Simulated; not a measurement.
A WSe₂ bilayer, stacking A'B, relaxed with r2SCAN+rVV10. The sheet's in-plane cell has a = 3.301 Å, b = 3.301 Å (γ = 120.0°), and its outermost atoms lie 10.01 Å apart along the normal. Around W lie 6 Se at 2.53 Å; around Se lie 3 W at 2.53 Å.

```
W Se
1.0
     3.30089    0.00000    0.00000
    -1.65044    2.85865    0.00000
     0.00000    0.00000   44.81555
W Se
2 4
Direct
  0.33333 0.66667 0.23782
  0.33333 0.66667 0.38696
  0.66667 0.33333 0.27496
  0.66667 0.33333 0.20069
  0.00000 0.00000 0.42410
  0.00000 0.00000 0.34983
```
Two periodic directions, a and b.

4 runs of the program on this cell differ in the functional (and in the settings that go with it). Levels are in eV from each run's valence top; v1 is the last filled band, c1 the first empty one.

Run A, mean stress -1.8 N/m (compression positive):

| point | v2 | v1 | c1 | c2 |
| --- | --- | --- | --- | --- |
| Γ | -0.63 | 0.00 | 4.22 | 4.22 |
| M | -1.19 | -1.19 | 3.67 | 3.69 |
| K | -0.04 | -0.04 | 2.65 | 2.65 |
| K–Γ (0.46) | -1.04 | -1.00 | 2.69 | 3.07 |

Run B, mean stress -1.7 N/m (compression positive):

| point | v2 | v1 | c1 | c2 |
| --- | --- | --- | --- | --- |
| Γ | -0.61 | 0.00 | 3.52 | 3.52 |
| M | -1.18 | -1.16 | 2.97 | 2.99 |
| K | -0.05 | -0.05 | 1.99 | 1.99 |
| K–Γ (0.46) | -1.01 | -0.97 | 2.02 | 2.39 |

Run C, mean stress +1.7 N/m (compression positive):

| point | v2 | v1 | c1 | c2 |
| --- | --- | --- | --- | --- |
| Γ | -0.56 | 0.00 | 2.99 | 2.99 |
| M | -1.12 | -1.04 | 2.45 | 2.47 |
| K | -0.09 | -0.09 | 1.60 | 1.60 |
| K–Γ (0.46) | -0.94 | -0.90 | 1.62 | 1.96 |

Run D, mean stress -6.0 N/m (compression positive):

| point | v2 | v1 | c1 | c2 |
| --- | --- | --- | --- | --- |
| Γ | -0.57 | 0.00 | 2.84 | 2.84 |
| M | -0.96 | -0.95 | 2.28 | 2.30 |
| K | -0.09 | -0.09 | 1.47 | 1.47 |
| K–Γ (0.46) | -0.89 | -0.85 | 1.43 | 1.78 |

**Question.** Match the runs to LDA, r2SCAN, HSE06, PBE0.

**Answer.** A is PBE0, B is HSE06, C is r2SCAN, D is LDA. In order of the gap: LDA 1.43, r2SCAN 1.60, HSE06 1.99, PBE0 2.65 eV.

No spin polarisation. The prototype was imposed, so other structures may be more stable.

Spin-orbit coupling is left out, which matters wherever the heavy atoms make up the band edges.

The program warns that its thresholds are loose for a hybrid's stress.

Where an edge lies off the special points, it is a point of the mesh or the k point where a search put PBE's edge or least direct gap, reused for the other functionals, whose own edges may lie a little apart.

The meshes of the hybrids are coarse, so their gaps aren't converged to the digits shown.

Time and hardware: 7 timed runs behind this (inputs of 6 atoms) needed 13 to 95 s of wall time each (median 21 s), on 2 threads of AMD EPYC 7R13 (Zen 3), plus one NVIDIA H100 GPU for 4 of the runs. Of these: LDA single point, 13 s on 2 threads; PBE band structure, 17 s on 2 threads; r2SCAN+rVV10 relaxation, 21 s on one NVIDIA H100 GPU, with 2 threads; r2SCAN single point, 32 s on 2 threads; HSE06 single point, 69 s on one NVIDIA H100 GPU, with 2 threads; PBE0 single point, 95 s on one NVIDIA H100 GPU, with 2 threads. This isn't a like-for-like benchmark. The hosts were shared, so the times are rough. The program was a development build.
